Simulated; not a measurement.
## TiRh3: from a trial structure to a relaxed crystal

Level of theory: DFT r2SCAN, scalar-relativistic, plane waves, PAW. Cutoff 500 eV, Γ-centred k mesh, Gaussian smearing, no spin polarisation in the final step.

The start puts TiRh3 on the A15 structure type (Pm-3n, No. 223), with Ti in place of Si, Rh in place of Cr, at a guessed volume.

```xyz
8
Lattice="4.8508 0.0000 0.0000 0.0000 4.8508 0.0000 0.0000 0.0000 4.8508" Properties=species:S:1:pos:R:3 pbc="T T T"
Ti    0.0000    0.0000    0.0000
Ti    2.4254    2.4254    2.4254
Rh    0.0000    2.4254    1.2127
Rh    0.0000    2.4254    3.6381
Rh    1.2127    0.0000    2.4254
Rh    3.6381    0.0000    2.4254
Rh    2.4254    3.6381    0.0000
Rh    2.4254    1.2127    0.0000
```

Steps on the 4×4×4 mesh (8 atoms). 4 of 4 steps are shown, and the free energy counts from the last. Trial steps that were taken back and renewals of the plane-wave basis can be among the rows.

| step | ΔF (meV/atom) | V (Å³/atom) | P (GPa) |
| --- | --- | --- | --- |
| 1 | 3.4 | 14.27 | 4.27 |
| 2 | 2.6 | 14.75 | -3.35 |
| 3 | 0.1 | 14.53 | -0.12 |
| 4 | 0.0 | 14.53 | -0.11 |

A final relaxation ran on a 8×8×8 mesh. The relaxed crystal, Pm-3n (No. 223):

```cif
data_structure
_symmetry_space_group_name_H-M 'Pm-3n'
_symmetry_Int_Tables_number 223
_cell_length_a 4.8791
_cell_length_b 4.8791
_cell_length_c 4.8791
_cell_angle_alpha 90.000
_cell_angle_beta 90.000
_cell_angle_gamma 90.000
_cell_volume 116.15
loop_
_atom_site_label
_atom_site_type_symbol
_atom_site_symmetry_multiplicity
_atom_site_Wyckoff_symbol
_atom_site_fract_x
_atom_site_fract_y
_atom_site_fract_z
_atom_site_occupancy
Ti1 Ti 2 a 0.00000 0.00000 0.00000 1
Rh1 Rh 6 c 0.00000 0.50000 0.25000 1
```

```
Volume per atom          : 14.52 Å³
Density                  : 10.20 g/cm³
Energy over the elements : -0.28 eV/atom
Gap on the 8×8×8 mesh    : 0 eV (a metal)
```

The zero of energy is the elements' standard structures at the same level; no fitted shifts are applied.

The final run used a 8×8×8 mesh on its 8-atom cell and 0.10 eV smearing. The k mesh leaves about 4 meV/atom of noise in metals.

Symmetry constrained the relaxation, so the result can be a saddle point.

Cost: 3 runs of about 3.2 core-minutes in all, on Arm Neoverse V2 (shared hosts).